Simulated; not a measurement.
# Ba3Pb: settings compared

Launch command:

```bash
dft run input.yaml --threads 1 --pin off --max-ram 2560MiB --backend cpu --events-out ev --progress --plain --runs-dir out
```

The input file (plane waves):

```yaml
crystal:
  lattice:
    - [5.587724, 0.007477, 0.015307]
    - [0.007477, 5.601073, 0.008179]
    - [0.015307, 0.008179, 5.554805]
  atoms:
    - { symbol: Pb, position: [0.990514, 0.007095, 0.004801] }
    - { symbol: Ba, position: [0.985502, 0.516531, 0.501479] }
    - { symbol: Ba, position: [0.489767, 0.019918, 0.509664] }
    - { symbol: Ba, position: [0.484106, 0.504764, 0.991016] }
kpoints:
  mp_grid: { grid: [3, 3, 3], shift: [0.0, 0.5, 0.5] }
magnetization:
  spin_polarized: false
scf:
  occupations: { method: methfessel_paxton, width: 0.0329 }
hamiltonian:
  pseudopotentials: { kind: paw }
  xc: r2scan
basis:
  ecutwfc: 500
output:
  forces: true
  stress: true
  eigenvalues: true
```

Origin of the cell: a cell with a point defect, so it need not be a known compound.

Output of this run (shortened):

```
SCF iter   1: F=—  HF=-29815.819735 eV  Δρ=6.12e-3  dr2=1.40e-1  dr2_τ=1.37e-2
SCF iter   2: F=—  HF=-29816.031231 eV  S|Δr|=    0.00e0  Δρ=3.24e-3  dr2=3.65e-2  dr2_τ=8.50e-4  defer=12
SCF iter   3: F=—  HF=-29816.030620 eV  S|Δr|=    0.00e0  Δρ=7.10e-4  dr2=1.36e-3  dr2_τ=5.65e-5  defer=12
SCF iter   4: F=—  HF=-29816.031451 eV  S|Δr|=    0.00e0  Δρ=2.83e-4  dr2=2.80e-4  dr2_τ=5.22e-6  defer=12
SCF iter   5: F=—  HF=-29816.031565 eV  S|Δr|=    0.00e0  Δρ=5.71e-5  dr2=1.22e-5  dr2_τ=2.41e-7  defer=12
SCF iter   6: F=—  HF=-29816.031538 eV  S|Δr|=    0.00e0  Δρ=1.42e-5  dr2=8.30e-7  dr2_τ=1.68e-8  defer=12
SCF iter   7: F=—  HF=-29816.031538 eV  S|Δr|=    0.00e0  Δρ=5.92e-6  dr2=1.74e-7  dr2_τ=1.79e-9
SCF iter   8: F=-29816.031538 eV  HF=-29816.031538 eV  S|Δr|=    0.00e0  Δρ=1.27e-6  dr2=4.99e-9  dr2_τ=1.88e-10
SCF 1 converged in 8 iterations: F = -29816.031538 eV  dr2 = 4.99e-9
SCF converged after 8 iterations
Stability not checked: this state was not tested for a lower state beside it, because cold or Methfessel-Paxton smearing, or corrected tetrahedra, fill the levels in a way that the test cannot read (fill_not_monotonic; […]
Free energy (F): -29816.031538 eV
Harris-Foulkes:  -29816.031538 eV  (|F-HF|=2.47e-9)
Internal energy: -29816.031163 eV  (E = F + TS)
E sigma→0 (E₀):  -29816.031444 eV
Entropy (-TS):   -0.000376 eV (-0.094 meV/atom)
Fermi energy:    8.768594 eV
--- Per-component energies (eV) ---
  E_band       = -248.455123
  E_kinetic    = 795.734972
  E_local      = -2175.700292  (includes V_loc(G=0)·N_el)
  E_nonlocal   = 518.288077
  E_hartree    = 811.490597
  E_xc         = -676.406094
  E_vxc        = -584.094215  (∫ρ·V_xc dr)
  E_paw        = -26193.672894  (= ΣΔE_a)
  E_vpaw       = -457.977944  (= ΣTr[D̂ρ^β])
  E_aug_tail   = 0.000017  (compensation charges beyond the density's cutoff)
  E_vtau       = 32.312245  (kinetic-family band-sum trace: ∫τ·v_τ [+ j·A + Jᵃ·Aᵃ] dr)
  E_ewald      = -2896.942296
  E_core_change = 1.176750  (= ΣΔE_core)
  E_smearing   = -0.000376  (= −TS)
  Σ components = -29816.031538   (vs F -29816.031538, Δ=0.00e0)
--- Forces (eV/Å), atoms counted from 1 ---
  atom   1  Pb    -0.030171     0.051447    -0.040545
  atom   2  Ba     0.035457     0.037104    -0.071981
  atom   3  Ba    -0.002173    -0.149543    -0.090972
  atom   4  Ba    -0.003163     0.061041     0.203460
  max |Σ_I F_I| component: 4.97e-5 eV/Å
--- Stress (GPa, compression-positive) ---
        0.628276      -0.043136      -0.093349
       -0.043136       0.266889       0.012391
       -0.093349       0.012391       0.249449
  P = ⅓ Tr σ = 0.3815 GPa (3.815 kbar)
```

The same input was run again with these changes:

1. `kpoints.mp_grid.shift` [0.0, 0.5, 0.5] → [0.5, 0.5, 0.5]
2. `scf.lower_state_search` default → "off"; `kpoints.mp_grid.grid` [3, 3, 3] → [1, 1, 1]
3. `scf.lower_state_search` default → full; `kpoints.mp_grid.shift` [0.0, 0.5, 0.5] → [0.5, 0.5, 0.5]; `scf.occupations.method` methfessel_paxton → cold; `scf.occupations.width` 0.0329 → 0.15
4. `hamiltonian.pseudopotentials` { kind: paw } → { kind: nc, accuracy: standard }

```csv
run,end,SCF iterations,P (GPa),max force component (eV/Å),moment (μB),ΔE(σ→0) (meV/atom)
base,converged,8,0.38,0.203,–,0
1,converged,8,0.71,0.235,–,2.11
2,converged,9,3.18,0.898,–,65.93
3,converged,8,0.70,0.235,–,1.21
4,converged,10,0.06,0.210,–,–
```

Energies are compared only where functional, datasets, charge and starting cell are the same.

Not properties of the system: run 2 (too coarse or loose: `kpoints.mp_grid.grid` = [1, 1, 1]).

Caveats of the base run: no spin-orbit coupling, though heavy elements are present; the k mesh is coarse if the cell is a metal.

Run 4: the cutoff lies below the datasets' advice; the norm-conserving files were made for PBE, not for this functional.

The base run took 48 s of wall time on 1 CPU thread(s) of a shared host, from the program's own first density.
